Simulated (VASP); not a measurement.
The system is DyTe.

```
Dy Te
1.0
     0.00000    3.04600    3.04600
     3.04600    0.00000    3.04600
     3.04600    3.04600    0.00000
Dy Te
1 1
Direct
  0.50000 0.50000 0.50000
  0.00000 0.00000 0.00000
```

The cell comes from a database or a generator and needn't be the stable form of this composition.

Base run:

| Item | Value |
| --- | --- |
| Program | VASP 6.6.1 |
| Functional | r2SCAN |
| Potentials or basis | VASP PAW PBE potentials, release 64 (Dy, Te) |
| Cutoff | 520 eV |
| k mesh | 5 × 5 × 5 |
| Occupations | gaussian, width 0.05 eV |
| Spin | collinear spin, typed start |
| Starting moments | [5.0, 0.0] μB |
| Hubbard terms | Dy f U = 1.0 eV |

Its results: band gap on the k mesh none (metal or under the smearing width); pressure 6.7 GPa.

**Question.** The run is repeated on the same cell with these changes: spin from collinear spin, typed start to no spin polarisation; further incar settings from ALGO = Normal; EDIFF = 1e-07; NBANDS = 24 to ALGO = Normal; EDIFF = 1e-07; NBANDS = 20. What comes out?

**Answer.** Band gap on the k mesh none (metal or under the smearing width); pressure 5.3 GPa.

Caveats: the PAW data sets were made with another functional, which shifts forces and pressure a little; the magnetic or orbital state may not be the lowest (some runs); spin-orbit coupling is left out, which moves the levels of the heavy elements (some runs); U without spin polarisation on a metal has little footing (some runs).

Of two timed runs behind this (r2SCAN+U single point; inputs of 2 atoms), the shorter took 51 s of wall time and the longer 90 s, on one MPI rank of Intel Xeon Platinum 8559C (Emerald Rapids). Launch command: `mpirun -np 1 vasp_std > vasp.out`. The hosts were shared with other jobs, which can slow a run.
